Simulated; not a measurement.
Runs of the program on CrN. It takes space group P-6m2 (No. 187, hexagonal). The conventional cell has a = 2.896 Å, b = 2.896 Å, c = 2.827 Å, α = 90.00°, β = 90.00°, γ = 120.00°. Around Cr (site symmetry -6m2) lie 6 N at 2.19 Å. Around N (site symmetry -6m2) lie 6 Cr at 2.19 Å. The cell comes from a database or a generator and needn't be the stable form of this composition.

```csv
level,spin,U,cutoff (eV),hubbard projectors,double counting,gap on the mesh (eV),pressure (GPa),moment (μB),largest force (eV/Å)
r2SCAN+U,"collinear, ferrimagnetic start",Cr d U = 2 eV,500,ortho-atomic (the default),fll (the default),none,-21.7,0.00,(a)
LDA+U,"collinear, antiferromagnetic start",Cr d U = 4 eV,420,ortho-atomic (the default),fll (the default),none,-28.4,0.00,0.01
r2SCAN+U,"collinear, antiferromagnetic start",Cr d U = 8 eV,500,ortho-atomic (the default),fll (the default),none,5.0,0.00,0.44
LDA,"collinear, antiferromagnetic start",-,420,-,-,none,-61.2,0.00,0.09
```

Alike in all rows: task single point; potentials or basis built-in PAW; cell another cell of the same crystal, with 4 atoms; k mesh 7 × 7 × 7; smearing gaussian 0.05 eV.

Estimate the missing entries.

(a) 0.02.

Caveats: the PAW data sets come from PBE, with cores solved anew for the run's functional, which leaves a small shift of forces and pressure; the magnetic or orbital state may not be the lowest (some runs); the pressure on the cell as given is tens of GPa (some runs).

A gap of «none» marks a metal or a gap under the smearing width.

Wall-clock times with 4 atoms in the input: LDA single point, 4.7 s; LDA+U single point, 16 s; r2SCAN+U single point (2 runs), 22 s to 2.9 min each. They ran on 2 threads of Intel Xeon Platinum 8488C (Sapphire Rapids). Launch command: `dft run input.yaml --threads 2 --pin off --max-ram 5632MiB --backend cpu --events-out ev --progress --plain --runs-dir out`. This isn't a like-for-like benchmark. The hosts were shared, so the times are rough. The program was a development build.
